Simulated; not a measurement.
Level of theory: DFT PBE, scalar-relativistic, plane waves, PAW. All cells share a 420 eV cutoff and Γ-centred k meshes spaced about 0.3 Å⁻¹ or finer (0.25 for metals, 2π included). No spin polarisation in the final relaxations.

All energies are static (0 K, no zero-point motion). All come from trial cells, and lower structures may exist.

Problem. Order these relaxed structures of NiMoIrPdW by energy, lowest first, with the energy over the lowest of them.
A.

```cif
data_structure
_symmetry_space_group_name_H-M 'I4mm'
_symmetry_Int_Tables_number 107
_cell_length_a 2.7401
_cell_length_b 2.7401
_cell_length_c 19.4329
_cell_angle_alpha 90.000
_cell_angle_beta 90.000
_cell_angle_gamma 90.000
_cell_volume 145.90
loop_
_atom_site_label
_atom_site_type_symbol
_atom_site_symmetry_multiplicity
_atom_site_Wyckoff_symbol
_atom_site_fract_x
_atom_site_fract_y
_atom_site_fract_z
_atom_site_occupancy
Ni1 Ni 2 a 0.00000 0.00000 0.19862 1
Mo1 Mo 2 a 0.50000 0.50000 0.10922 1
Pd1 Pd 2 a 0.50000 0.50000 0.29309 1
Ir1 Ir 2 a 0.00000 0.00000 0.39944 1
W1 W 2 a 0.50000 0.50000 0.49565 1
```

B.

```cif
data_structure
_symmetry_space_group_name_H-M 'P-3m1'
_symmetry_Int_Tables_number 164
_cell_length_a 2.7708
_cell_length_b 2.7708
_cell_length_c 22.0199
_cell_angle_alpha 90.000
_cell_angle_beta 90.000
_cell_angle_gamma 120.000
_cell_volume 146.41
loop_
_atom_site_label
_atom_site_type_symbol
_atom_site_symmetry_multiplicity
_atom_site_Wyckoff_symbol
_atom_site_fract_x
_atom_site_fract_y
_atom_site_fract_z
_atom_site_occupancy
Ni1 Ni 2 d 0.33333 0.66667 0.85081 1
Mo1 Mo 2 d 0.66667 0.33333 0.76059 1
Pd1 Pd 2 d 0.33333 0.66667 0.05329 1
Ir1 Ir 2 d 0.33333 0.66667 0.65827 1
W1 W 2 d 0.33333 0.66667 0.44418 1
```

C.

```cif
data_structure
_symmetry_space_group_name_H-M 'P3m1'
_symmetry_Int_Tables_number 156
_cell_length_a 2.7661
_cell_length_b 2.7661
_cell_length_c 11.0228
_cell_angle_alpha 90.000
_cell_angle_beta 90.000
_cell_angle_gamma 120.000
_cell_volume 73.04
loop_
_atom_site_label
_atom_site_type_symbol
_atom_site_symmetry_multiplicity
_atom_site_Wyckoff_symbol
_atom_site_fract_x
_atom_site_fract_y
_atom_site_fract_z
_atom_site_occupancy
Ni1 Ni 1 b 0.33333 0.66667 0.59711 1
Mo1 Mo 1 a 0.00000 0.00000 0.41074 1
Pd1 Pd 1 c 0.66667 0.33333 0.79520 1
Ir1 Ir 1 c 0.66667 0.33333 0.19961 1
W1 W 1 b 0.33333 0.66667 0.99734 1
```

Solution. A (0 meV/atom), B (13 meV/atom), C (27 meV/atom). Forms: A I4mm; B P-3m1; C P3m1. Counting all near atoms (those within 1.25 times the shortest distance at each site): A has Ni 12, Mo 12, Pd 12, Ir 12, W 12; B has Ni 12, Mo 12, Pd 12, Ir 12, W 12; C has Ni 12, Mo 12, Pd 12, Ir 12, W 12.

For metals, differences of a few meV/atom aren't resolved. Spin–orbit coupling, which can matter for Ir and W, is left out. With atoms moved at random, I4mm, P-3m1 and P3m1 came back. Some candidate types were left out of the draw beforehand, so a known form may be missing.

Wall times with 5 to 10 atoms in the input, where recorded: PBE single point (3 runs), 1.6 to 4.9 s each; PBE cell relaxation (3 runs), 30 to 60 s each. They ran on 5 threads of Arm Neoverse V2. Launch command: `dft run input.yaml --threads 5 --pin off --max-ram 17920MiB --backend cpu --events-out ev --progress --plain --runs-dir out`. This isn't a like-for-like benchmark. The hosts were shared, so the times are rough. The program was a development build.
